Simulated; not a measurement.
Theory: DFT PBE, scalar-relativistic, plane waves, PAW. All cells share a 420 eV cutoff and Γ-centred k meshes spaced at most about 0.3 Å⁻¹ (about 0.25 or finer for metals, 2π included). No spin polarisation in the final relaxations.

These are static total energies at zero pressure.

Compare these two cells of P, each relaxed at this level.

A.

```yaml
crystal:
  lattice:
    - [-3.33597, 3.33597, 3.33597]
    - [3.33597, -3.33597, 3.33597]
    - [3.33597, 3.33597, -3.33597]
  atoms:
    - { symbol: P, position: [0.69605, 0.69605, 0.69605] }
    - { symbol: P, position: [0.50000, 0.00000, 0.80395] }
    - { symbol: P, position: [0.80395, 0.50000, 0.00000] }
    - { symbol: P, position: [0.00000, 0.80395, 0.50000] }
    - { symbol: P, position: [0.30395, 0.30395, 0.30395] }
    - { symbol: P, position: [0.50000, 0.00000, 0.19605] }
    - { symbol: P, position: [0.19605, 0.50000, 0.00000] }
    - { symbol: P, position: [0.00000, 0.19605, 0.50000] }
```

B.

```yaml
crystal:
  lattice:
    - [2.48773, -2.75478, 0.00000]
    - [2.48773, 2.75478, 0.00000]
    - [0.00000, 0.00000, 3.56557]
  atoms:
    - { symbol: P, position: [0.22023, 0.77977, 0.50000] }
    - { symbol: P, position: [0.77977, 0.22023, 0.50000] }
    - { symbol: P, position: [0.50000, 0.50000, 0.00000] }
```

Question: Which is lower in energy, and by how much?

Answer: A is lower, by 60 meV/atom. A has space group Ia-3 (No. 206), 18.6 Å³/atom and no gap on its mesh; B has space group Cmmm (No. 65), 16.3 Å³/atom and no gap. Counting all near atoms (those within 1.25 times the shortest such distance or 1.15 times the sum of covalent radii; a slash parts the counts of unlike sites), A has P 4 and B has P 4/5. The lower one is the more open, so pressure narrows the difference. In A, around P lie 1 P at 2.27 Å and 3 P at 2.41 Å. In B, around P on a site of symmetry m2m lie 5 P at 2.36–2.51 Å; around P on a site of symmetry mmm lie 4 P at 2.36 Å. Both come from invented guesses. The part of the Crystallography Open Database at hand lists P in space groups No. 2, 13, 64, 123; no cell shown has one of them.

Cells relaxed within their symmetry can be saddle points.

Of two of the runs behind this (PBE cell relaxation; inputs of 3 to 8 atoms), the shorter took 39 s of wall time and the longer 45 s, on one thread of Intel Xeon or Intel Xeon Platinum 8488C (Sapphire Rapids). Launch command: `dft run input.yaml --threads 1 --pin off --max-ram 2560MiB --backend cpu --events-out ev --progress --plain --runs-dir out`. The hosts were shared, so the times are rough. The program was a development build.
